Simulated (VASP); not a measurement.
The system is DyN.

```
Dy N
1.0
     0.00000    2.70092    2.70092
     2.70092    0.00000    2.70092
     2.70092    2.70092    0.00000
Dy N
1 1
Direct
  0.00000 0.00000 0.00000
  0.25000 0.25000 0.25000
```

The cell comes from a database or a generator and needn't be the stable form of this composition.

Base run:

```yaml
Program: VASP 6.6.1
Functional: LDA
Potentials_or_basis: VASP PAW PBE potentials, release 64 (Dy, N)
Cutoff: 520 eV
k_mesh: 6 × 6 × 6
Occupations: gaussian, width 0.05 eV
Spin: collinear spin, ferromagnetic start
Starting_moments: "[5.0, 0.0] μB"
Hubbard_terms: Dy f U = 5 eV
```

Its results: band gap on the k mesh none (metal or under the smearing width); pressure -14.1 GPa; net moment 5.00 μB per cell; site moments Dy +4.90; N +0.02 μB.

Problem. The run is repeated on the same cell with these changes: hubbard terms from Dy f U = 5 eV to Dy f U = 7 eV; further incar settings from ALGO = Normal; EDIFF = 1e-07; NBANDS = 24 to ALGO = Normal; EDIFF = 1e-06; NBANDS = 24. What comes out?

Solution. Band gap on the k mesh none (metal or under the smearing width); pressure -10.8 GPa; net moment 5.00 μB per cell; site moments Dy +4.71; N +0.15 μB.

Caveats: the magnetic or orbital state may not be the lowest; the PAW data sets were made with another functional, which shifts forces and pressure a little; spin-orbit coupling is left out, which moves the levels of the heavy elements.

Not every run made on this cell is shown here.

Run times: of two timed runs behind this (LDA+U single point; inputs of 2 atoms), the shorter took 2.3 min of wall time and the longer 2.8 min, on one MPI rank of AMD EPYC 7R43 (Zen 3). Launch command: `mpirun -np 1 vasp_std > vasp.out`. The hosts were shared with other jobs.
